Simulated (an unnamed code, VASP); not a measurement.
# Cross-check of HC5 (C(111) slab, H on both faces) between VASP and the unnamed code

Wanted: the spread between two codes on one cell, functional and k mesh. The cell is taken from a series of runs on this material, whose earlier steps may have relaxed, scaled, displaced or heated it; both programs get it as it stands.

Method: plane waves, with VASP 6.6.1 beside it; PBEsol, in the unnamed code.

## Step 1: The structure

The cell holds 192 atoms: 160 C and 32 H. Its edges and angles: a = 10.089 Å, b = 10.089 Å, c = 22.932 Å, α = 90.0°, β = 90.0°, γ = 120.0°. It derives from C (diamond-structure). As first built, before any earlier steps moved the atoms or strained the cell (in the runner's words): diamond-structure C (a = 3.567 A), (111) slab of 10 atomic planes, 4 x 4 surface cells, H on the broken bonds of both faces; displaced by a Gaussian of 0.02 A. Vacuum lies along c.

## Step 2: unnamed code: single point, PBEsol

The unnamed code runs on its PAW soft_1 files.

A single point takes one fixed geometry, so differences don't come from the geometry; what else differs is listed under the comparison.

Contents of input.yaml:

```yaml
crystal:
  lattice:
    - [10.08899955396966, 0.0, 0.0]
    - [-5.044499776984834, 8.737329912507597, 0.0]
    - [0.0, 0.0, 22.932485743347428]
  atoms:
    - { symbol: C, position: [0.33360896560759873, 0.9166868413273805, 0.3321897547597599] }
    - { symbol: C, position: [0.2502602263218989, 2.539510825600867e-05, 0.3112304851136937] }
    - { symbol: C, position: [0.16696136547545315, 0.8333989149538118, 0.4217768380742373] }
    - { symbol: C, position: [0.333632350359178, 0.9167119750947841, 0.3995715709983969] }
    - { symbol: C, position: [0.2502711819779813, 2.381234571735997e-05, 0.5110526593377778] }
    - { symbol: C, position: [0.16693239793394285, 0.8334026673886916, 0.4888640910501132] }
    - { symbol: C, position: [0.33356597462633863, 0.9166891814845526, 0.6003378944497715] }
    - { symbol: C, position: [0.2502781526080226, 6.843625901389451e-05, 0.5781395945529422] }
    - { symbol: C, position: [0.16692327631404097, 0.8333678065678904, 0.6887073289392114] }
    - { symbol: C, position: [0.3335801774934876, 0.9166895291891983, 0.6677409246091616] }
    - { symbol: C, position: [0.33361896102920674, 0.6666785385053348, 0.3321936653589405] }
    - { symbol: C, position: [0.2502777448716397, 0.7500206695853817, 0.31121564300212184] }
    - { symbol: C, position: [0.16693732716514828, 0.5833892753574437, 0.4217782604660363] }
    - { symbol: C, position: [0.33364093493371644, 0.66672165421778, 0.3995896954427836] }
    - { symbol: C, position: [0.25027070409124547, 0.7500923359652059, 0.5110645689508533] }
    - { symbol: C, position: [0.16696526097437428, 0.5834277539166831, 0.48887038071194544] }
    - { symbol: C, position: [0.3336431519289521, 0.6667409240682166, 0.6003582109809021] }
    - { symbol: C, position: [0.2502864961509924, 0.7500524132905958, 0.5781673932494681] }
    - { symbol: C, position: [0.16691591850163615, 0.5833450365434135, 0.6887188590892844] }
    - { symbol: C, position: [0.333627832767783, 0.6666759178527393, 0.6677666522081016] }
    - { symbol: C, position: [0.5835999297521369, 0.9166458035118008, 0.3321827530298348] }
    - { symbol: C, position: [0.5003100331464269, 5.61755931841439e-05, 0.3112128482305113] }
    - { symbol: C, position: [0.41696777959070913, 0.8333871900812249, 0.4217667620193953] }
    - { symbol: C, position: [0.5836350450795351, 0.9167135358930616, 0.3995788338459346] }
    - { symbol: C, position: [0.5002784064662035, 8.79803212530004e-05, 0.5110496775101377] }
    - { symbol: C, position: [0.41693413800205287, 0.8334244805006982, 0.48885825489172346] }
    - { symbol: C, position: [0.5836247814702595, 0.9167288403463705, 0.6003588234162388] }
    - { symbol: C, position: [0.5002436906107687, 9.169844573821256e-06, 0.5781591104743115] }
    - { symbol: C, position: [0.4169702991437582, 0.8333681052726518, 0.6887212842193455] }
    - { symbol: C, position: [0.5836576706896642, 0.9167400229499666, 0.6677819344997216] }
    - { symbol: C, position: [0.3335906066486502, 0.41665908495238446, 0.332222643765447] }
    - { symbol: C, position: [0.2502494768953217, 0.49998426066719776, 0.3112550231048876] }
    - { symbol: C, position: [0.16693256912195795, 0.33336666698345846, 0.42179702601248514] }
    - { symbol: C, position: [0.33359356935064205, 0.4166528081294854, 0.3996122963295712] }
    - { symbol: C, position: [0.2503217685210615, 0.5001026893215769, 0.5110871234723378] }
    - { symbol: C, position: [0.16694849609383713, 0.33341192447645135, 0.4888766122987401] }
    - { symbol: C, position: [0.33366502792848324, 0.41673130264399155, 0.6003427233915105] }
    - { symbol: C, position: [0.25033722648028, 0.5000755424934662, 0.5781693541858903] }
    - { symbol: C, position: [0.1669776701596745, 0.33336902730771856, 0.6887053358018015] }
    - { symbol: C, position: [0.33365343263381725, 0.41674294953425206, 0.6677395457454541] }
    - { symbol: C, position: [0.5836330223117304, 0.666669729495938, 0.3321932598975669] }
    - { symbol: C, position: [0.500292142848851, 0.7499975325337217, 0.31119552849412435] }
    - { symbol: C, position: [0.4169348590001478, 0.5833647948186574, 0.4217854274083859] }
    - { symbol: C, position: [0.5835911550796179, 0.6666914675143518, 0.39959552925696973] }
    - { symbol: C, position: [0.50025119167431, 0.7500721689425508, 0.5110955130142292] }
    - { symbol: C, position: [0.41694990592597514, 0.5834082823322232, 0.48887862079693556] }
    - { symbol: C, position: [0.5836481965279179, 0.666743902092063, 0.6003410244731253] }
    - { symbol: C, position: [0.5002938892683194, 0.7500897991143909, 0.5781869809736497] }
    - { symbol: C, position: [0.417015085290985, 0.5833896592022413, 0.6887163038099517] }
    - { symbol: C, position: [0.5836527153158807, 0.6667445304208174, 0.6676945904596335] }
    - { symbol: C, position: [0.8336175021687471, 0.9166668398214576, 0.3322506132540692] }
    - { symbol: C, position: [0.7503045424132931, 1.0000056512577764, 0.31125316923948976] }
[... 36 lines left out ...]
    - { symbol: C, position: [0.7503104298333563, 0.7500857903446202, 0.5781454535438962] }
    - { symbol: C, position: [0.6669986350605631, 0.5834465214970052, 0.6886981299908278] }
    - { symbol: C, position: [0.8336314009959491, 0.666743816918122, 0.6677177176599353] }
    - { symbol: C, position: [0.08361015899668403, 0.9166940501631126, 0.33223055691977554] }
    - { symbol: C, position: [0.0002796909424817733, 1.0000216430135993, 0.3112880208327685] }
    - { symbol: C, position: [0.916896738336925, 0.8333532873704177, 0.4217847311688951] }
    - { symbol: C, position: [0.08357878576587742, 0.9166514034329677, 0.39961028337336485] }
    - { symbol: C, position: [1.0002254051823112, 1.0000341037328264, 0.5110698916074852] }
    - { symbol: C, position: [0.9168821077356298, 0.833349409828152, 0.48887591306464434] }
    - { symbol: C, position: [0.08362390722418983, 0.9167215458864875, 0.6003230983378643] }
    - { symbol: C, position: [0.0002871022613407849, 1.0000727105529126, 0.5781625969014167] }
    - { symbol: C, position: [0.9169980636820326, 0.833424259556687, 0.6886638937300957] }
    - { symbol: C, position: [0.08364005351718479, 0.9167156162192114, 0.6676901470659944] }
    - { symbol: C, position: [0.583599856163639, 0.16671195630446214, 0.33218399486814465] }
    - { symbol: C, position: [0.5002753134473545, 0.2500418822307529, 0.3112211009559822] }
    - { symbol: C, position: [0.4169618736748677, 0.08340613923862979, 0.42174902027744127] }
    - { symbol: C, position: [0.5836298655645789, 0.16672198185032713, 0.39957819383000104] }
    - { symbol: C, position: [0.5002711207867985, 0.2500636840526732, 0.5110458360347995] }
    - { symbol: C, position: [0.41692143627597494, 0.08338841728046337, 0.4888466272796017] }
    - { symbol: C, position: [0.5835917169527105, 0.1666885723736715, 0.600313548899385] }
    - { symbol: C, position: [0.5002610159790818, 0.25004514556187085, 0.5781497544600067] }
    - { symbol: C, position: [0.4169720960560282, 0.08341027713160876, 0.6886936363771138] }
    - { symbol: C, position: [0.5836353371865226, 0.1667154599808563, 0.6677174687645088] }
    - { symbol: C, position: [0.8336158686787281, 0.41672560722744295, 0.3321873006982855] }
    - { symbol: C, position: [0.7502705019642096, 0.5000412593956253, 0.3112064932965033] }
    - { symbol: C, position: [0.6669425397973187, 0.33339609227287864, 0.4217523365094802] }
    - { symbol: C, position: [0.8336369791281005, 0.4167524009198109, 0.39957858952644726] }
    - { symbol: C, position: [0.7502850159306665, 0.5000637107869313, 0.511075841271507] }
    - { symbol: C, position: [0.6669389719777821, 0.33341283844877534, 0.4888443805982309] }
    - { symbol: C, position: [0.8335971313450412, 0.4166739959925776, 0.6003546213936085] }
    - { symbol: C, position: [0.7503005121777502, 0.5000612710086565, 0.5781569916494016] }
    - { symbol: C, position: [0.6669262731241241, 0.3333516363528823, 0.6887166759583013] }
    - { symbol: C, position: [0.8336373598737693, 0.4167245240045349, 0.6677343973814082] }
    - { symbol: C, position: [0.08362222664621947, 0.6667256202638883, 0.33218980598566533] }
    - { symbol: C, position: [1.0002704717457434, 0.7500616183564568, 0.311227801478779] }
    - { symbol: C, position: [0.9169188666327862, 0.5833732673924644, 0.4217686977942091] }
    - { symbol: C, position: [0.08362848943901825, 0.6667283234143894, 0.3996018120391795] }
    - { symbol: C, position: [1.0002545332245036, 0.7500537162767702, 0.5110597318949623] }
    - { symbol: C, position: [0.9169442997800614, 0.5833853587661088, 0.48886124443771756] }
    - { symbol: C, position: [0.08359038763498235, 0.6666926006005606, 0.600346048300938] }
    - { symbol: C, position: [1.000306094605315, 0.7500565656942739, 0.578155883624861] }
    - { symbol: C, position: [0.9169414014674563, 0.583422153575068, 0.6887127665754745] }
    - { symbol: C, position: [0.08360884531014093, 0.6667041292443003, 0.66774100665832] }
    - { symbol: C, position: [0.8336116274658324, 0.1667207554784916, 0.3321944441645258] }
    - { symbol: C, position: [0.7502859833035025, 0.2500478150761262, 0.31121155333721473] }
    - { symbol: C, position: [0.6669191817151165, 0.08338570167669405, 0.42176198361077566] }
    - { symbol: C, position: [0.8335864767368699, 0.1667264609234222, 0.39959767520393197] }
    - { symbol: C, position: [0.7502755157219485, 0.2500684911384416, 0.5110528491335589] }
    - { symbol: C, position: [0.6668979839303016, 0.08338514155609147, 0.48886968126266356] }
    - { symbol: C, position: [0.833625185079551, 0.16669923752277147, 0.600322465567624] }
    - { symbol: C, position: [0.7502953322341709, 0.2500349124928991, 0.5781484893412008] }
    - { symbol: C, position: [0.6669889334130844, 0.08338776367133113, 0.6887147064438145] }
    - { symbol: C, position: [0.8336412305427029, 0.1667046964925561, 0.6677138226606737] }
    - { symbol: C, position: [0.08359851851924929, 0.4166765303200323, 0.3322072470825285] }
    - { symbol: C, position: [0.000267511267127868, 0.5000374201257135, 0.31121600357908735] }
    - { symbol: C, position: [0.9169527399651478, 0.33341905962580803, 0.42178003867501107] }
    - { symbol: C, position: [0.08363298652706583, 0.41671053018251875, 0.39961153471364647] }
    - { symbol: C, position: [1.000291140623002, 0.5000642963221185, 0.5110982361267106] }
    - { symbol: C, position: [0.9169346814998277, 0.33342604508770823, 0.4888603118255543] }
    - { symbol: C, position: [0.08365768275499448, 0.41673612816948363, 0.600334181610278] }
    - { symbol: C, position: [0.0003072147979722105, 0.5000523980141142, 0.5781790838974322] }
    - { symbol: C, position: [0.9169672672010477, 0.3333529384978121, 0.6886766997691753] }
    - { symbol: C, position: [0.08363915873031744, 0.41668188771412445, 0.667687441554184] }
    - { symbol: C, position: [0.08360368050042337, 0.1666690770528939, 0.33224968777643576] }
    - { symbol: C, position: [0.0002837075560337452, 0.24999792765013637, 0.3112448713597506] }
    - { symbol: C, position: [0.9169101339123578, 0.08336924087718822, 0.4217806495116326] }
    - { symbol: C, position: [0.08357712966550454, 0.16668032206579592, 0.3996031206548466] }
    - { symbol: C, position: [0.0002745427028556224, 0.25006659827581407, 0.5110850128592129] }
    - { symbol: C, position: [0.9169114357555334, 0.08343661803273993, 0.4888612264709637] }
    - { symbol: C, position: [0.08365607516256729, 0.16671620827926129, 0.6003368032668709] }
    - { symbol: C, position: [0.00030727499418090705, 0.2500632302011862, 0.5781499113459773] }
    - { symbol: C, position: [0.9170031926884192, 0.0833662754746224, 0.6887096191811786] }
    - { symbol: C, position: [0.08361018259435231, 0.16669776520753826, 0.6677474854461433] }
    - { symbol: H, position: [0.25013728420991377, 0.9999924995921746, 0.26264027103234566] }
    - { symbol: H, position: [0.1668465322542397, 0.8335198137438056, 0.737293006184111] }
    - { symbol: H, position: [0.25023475311688637, 0.7501062404646108, 0.2626226511277288] }
    - { symbol: H, position: [0.1668010376163141, 0.5831016450939325, 0.7373154395316585] }
    - { symbol: H, position: [0.5003076777229442, 9.262813460947573e-05, 0.2626166402579797] }
    - { symbol: H, position: [0.41681700010368333, 0.8332735440170757, 0.737310320739779] }
    - { symbol: H, position: [0.2502743645150185, 0.49995774739303317, 0.26267312375912305] }
    - { symbol: H, position: [0.16681636438723818, 0.33341014119072354, 0.7373062153215699] }
    - { symbol: H, position: [0.5002234774824424, 0.7499818777278245, 0.2625962603030434] }
    - { symbol: H, position: [0.4172337911293359, 0.5834135011530506, 0.7373098965471535] }
    - { symbol: H, position: [0.7504261249801366, 1.000015476315742, 0.26266453960588904] }
    - { symbol: H, position: [0.667021197617848, 0.8331350910967558, 0.7372963060207249] }
    - { symbol: H, position: [0.2501176638205054, 0.24994910041840884, 0.26265378672494155] }
    - { symbol: H, position: [0.16679480905718916, 0.08318978572630842, 0.7372883212657171] }
    - { symbol: H, position: [0.5001180402041829, 0.4999033277222085, 0.26264782796039116] }
    - { symbol: H, position: [0.4168737487360354, 0.333439488931482, 0.7372859595896155] }
    - { symbol: H, position: [0.7504575521020379, 0.7501964699579746, 0.2626631542179581] }
    - { symbol: H, position: [0.6669040818263371, 0.5836292389402179, 0.7372906084118239] }
    - { symbol: H, position: [0.0001545308325390223, 3.72533361473159e-05, 0.2626936713737907] }
    - { symbol: H, position: [0.9171375074274624, 0.8335189698157389, 0.7372494639750404] }
    - { symbol: H, position: [0.5003324617292542, 0.25018703599136927, 0.26262617966346075] }
    - { symbol: H, position: [0.41696203087220785, 0.08346509428028641, 0.7372843453877493] }
    - { symbol: H, position: [0.7500202644459695, 0.4998720324757644, 0.262608140842557] }
    - { symbol: H, position: [0.66688746327334, 0.3332458565852545, 0.7373056516857496] }
    - { symbol: H, position: [0.0002251208788837961, 0.7502796680631644, 0.2626401831867848] }
    - { symbol: H, position: [0.9169542234846909, 0.5835122387964372, 0.7373029347328461] }
    - { symbol: H, position: [0.7501950179968114, 0.2501256055883987, 0.26261647358144374] }
    - { symbol: H, position: [0.6672361880241687, 0.08370301653906796, 0.7373093171826985] }
    - { symbol: H, position: [1.0002396647316285, 0.49998561192092106, 0.26262370979075894] }
    - { symbol: H, position: [0.9172076619497546, 0.3334898874148641, 0.7372652769486118] }
    - { symbol: H, position: [1.0002780627376624, 0.24989714832068816, 0.2626535240311391] }
    - { symbol: H, position: [0.916781988006918, 0.08327292864689355, 0.7373183813974652] }
kpoints:
  mp_grid:
    grid: [1, 1, 1]
hamiltonian:
  xc: pbesol
  pseudopotentials:
    kind: paw
    xc_functional: pbe
    paw:
      folder: "./paw"
scf:
  occupations:
    method: fixed
output:
  forces: true
  eigenvalues: true
```

Started as:

```sh
> python trend.py
```

This run, without the script's others, took 33 s on 4 threads of Arm Neoverse V1, shared host.

## Step 3: VASP: single point, PBEsol

The same cell, functional and mesh now go to VASP, with its own data sets.

Lines of VASP's logs that name or quote its potential files are left out.

Contents of INCAR:

```
SYSTEM = HC5
PREC = Accurate
ENCUT = 520
EDIFF = 1E-06
NELM = 120
ISMEAR = 0
SIGMA = 0.01
LREAL = Auto
ALGO = Normal
GGA = PS
NBANDS = 470
LORBIT = 11
LWAVE = .FALSE.
LCHARG = .FALSE.
ISIF = 2
LASPH = .TRUE.
GGA_COMPAT = .FALSE.
EFERMI = MIDGAP
```

Contents of POSCAR:

```
HC5
1.0
   10.0890000000      0.0000000000      0.0000000000
   -5.0445000000      8.7373300000      0.0000000000
    0.0000000000      0.0000000000     22.9324860000
C H
160 32
Direct
    0.3336090000      0.9166870000      0.3321900000
    0.2502600000      0.0000250000      0.3112300000
    0.1669610000      0.8333990000      0.4217770000
    0.3336320000      0.9167120000      0.3995720000
    0.2502710000      0.0000240000      0.5110530000
    0.1669320000      0.8334030000      0.4888640000
    0.3335660000      0.9166890000      0.6003380000
    0.2502780000      0.0000680000      0.5781400000
    0.1669230000      0.8333680000      0.6887070000
    0.3335800000      0.9166900000      0.6677410000
    0.3336190000      0.6666790000      0.3321940000
    0.2502780000      0.7500210000      0.3112160000
    0.1669370000      0.5833890000      0.4217780000
    0.3336410000      0.6667220000      0.3995900000
    0.2502710000      0.7500920000      0.5110650000
    0.1669650000      0.5834280000      0.4888700000
    0.3336430000      0.6667410000      0.6003580000
    0.2502860000      0.7500520000      0.5781670000
    0.1669160000      0.5833450000      0.6887190000
    0.3336280000      0.6666760000      0.6677670000
    0.5836000000      0.9166460000      0.3321830000
    0.5003100000      0.0000560000      0.3112130000
    0.4169680000      0.8333870000      0.4217670000
    0.5836350000      0.9167140000      0.3995790000
    0.5002780000      0.0000880000      0.5110500000
    0.4169340000      0.8334240000      0.4888580000
    0.5836250000      0.9167290000      0.6003590000
    0.5002440000      0.0000090000      0.5781590000
    0.4169700000      0.8333680000      0.6887210000
    0.5836580000      0.9167400000      0.6677820000
[... 156 atom lines left out ...]
    0.7501950000      0.2501260000      0.2626160000
    0.6672360000      0.0837030000      0.7373090000
    0.0002400000      0.4999860000      0.2626240000
    0.9172080000      0.3334900000      0.7372650000
    0.0002780000      0.2498970000      0.2626540000
    0.9167820000      0.0832730000      0.7373180000
```

Contents of KPOINTS:

```
Automatic mesh
0
Gamma
1 1 1
0 0 0
```

PAW data sets: C and H (PBE family, release 64).

Started as:

```sh
> export OMP_NUM_THREADS=3
> mpirun -np 1 vasp_gam
```

Output:

```text
[banner, memory and clock lines left out]
running    1 mpi-ranks, on    1 nodes
[...]
Offloading initialized ...    1 GPUs detected
[...]
|                                                                             |
|               ----> ADVICE to this user running VASP <----                  |
|                                                                             |
|     You enforced a specific xc type in the INCAR file but a different       |
|     [... a line on the potential file left out ...]
|     I HOPE YOU KNOW WHAT YOU ARE DOING!                                     |
|                                                                             |

 LDA part: xc-table for (Slater+PW92), standard interpolation
 POSCAR, INCAR and KPOINTS ok, starting setup
[...]
entering main loop
       N       E                     dE             d eps       ncg     rms          rms(c)
DAV:   1     0.627512507488E+04    0.62751E+04   -0.36589E+05   956   0.138E+03
DAV:   2    -0.969967583961E+03   -0.72451E+04   -0.68327E+04  1298   0.340E+02
DAV:   3    -0.169914927834E+04   -0.72918E+03   -0.72028E+03  1200   0.110E+02
DAV:   4    -0.172401642541E+04   -0.24867E+02   -0.24752E+02  1248   0.217E+01
[...]
DAV:  22    -0.164894063336E+04   -0.16319E-04   -0.70893E-07   760   0.759E-04    0.736E-04
DAV:  23    -0.164894063442E+04   -0.10584E-05   -0.80727E-08   832   0.512E-04    0.148E-04
DAV:  24    -0.164894063486E+04   -0.43664E-06   -0.53864E-08   752   0.346E-04
   1 F= -.16489406E+04 E0= -.16489406E+04  d E =0.000000E+00
```

From OUTCAR (step 3):

```text
  FREE ENERGIE OF THE ION-ELECTRON SYSTEM (eV)
  ---------------------------------------------------
  free  energy   TOTEN  =     -1648.9406348569 eV

  energy  without entropy=    -1648.9406348569  energy(sigma->0) =    -1648.94063486
```

## Step 4: Comparison

Known differences besides the potentials themselves: fixed occupations in the unnamed code, narrow Gaussian smearing in VASP; the unnamed code makes its cores anew for this functional, VASP keeps those of its PBE data sets; the unnamed code takes its cutoff from its data sets, VASP runs at 520 eV. Total energies have different zeros and are not compared.

The two programs side by side:

```
              quantity  unnamed  VASP  difference
gap on the k mesh (eV)   2.860  2.867      -0.007
```

The largest component of a force difference here is 41 meV/Å. A gap on the mesh is an upper bound, since the band edges may lie between its points. Where the cell holds vacuum, a pressure given here is an average over it and none of the material.

## Step 5: Results

```yaml
difference_in_gap_on_the_k_mesh_single_point_pbesol: -0.0075 eV
r_m_s_force_difference_single_point_pbesol: 9.9 meV/Å
```

**Reading.** The r.m.s. force difference is 9.9 meV/Å (single point, PBEsol), within the 12 meV/Å picked in this series as the mark of a large difference. Such differences can come from data sets, numerical settings and the points named under the comparisons, not from the functional's error against experiment.

[Lines on the potential files, build, host, timing and source positions are cut from VASP's logs without a mark.]

[Logs are printed without paths, hosts, clocks, repeated set-up lines and the standing remarks that a program may print on its own settings, such as how far it seeks lower states.]

[Hosts, paths, dates, database ids (printed as entryN), source tags and the programs' standing remarks are cut or masked in the printed files.]

[VASP runs that did not converge can be left out without a line of their own.]
